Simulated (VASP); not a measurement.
**Mn3AlN: single point with PBE**

Mn3AlN:

```
Al Mn N
1.0
     3.96888    0.00000    0.00000
     0.00000    3.96888    0.00000
     0.00000    0.00000    3.96888
Al Mn N
1 3 1
Cartesian
  0.0000 0.0000 0.0000
  0.0000 1.9844 1.9844
  1.9844 0.0000 1.9844
  1.9844 1.9844 0.0000
  1.9844 1.9844 1.9844
```

The cell was built by a generator and needn't be a form met in nature.

| Quantity | Value |
| --- | --- |
| Program | VASP 6.6.1 |
| Task | single point |
| Functional | PBE |
| Potentials or basis | VASP PAW PBE potentials, release 64 (Al, Mn_pv, N) |
| Cutoff | 520 eV |
| k mesh | 5 × 5 × 5 |
| Occupations | fermi-dirac, width 0.1 eV |
| Spin | no spin polarisation |
| Dipole correction | no |
| Further INCAR settings | ALGO = Normal; EDIFF = 1e-06; NBANDS = 32 |

```
Pressure               : -28.3 GPa
Band gap on the k mesh : none (metal or under the smearing width)
```

Levels at points of the mesh, in eV from the Fermi level:
```tsv
k point	band 21	band 22	band 23	band 24	band 25	band 26	band 27	band 28
(0.00, 0.00, 0.00)	-0.27	-0.27	-0.08	-0.08	0.91	0.91	0.91	0.92
```

It took 33 s on 1 thread of Intel(R) Xeon(R) Platinum 8375C CPU @ 2.90GHz (Ice Lake), on a shared host, peak memory 0.18 GiB.

Caveat: the pressure on the cell as given is tens of GPa; the run has no spin polarisation. Spin polarisation is off, so any magnetic state and its effect on volume and gap are missing.
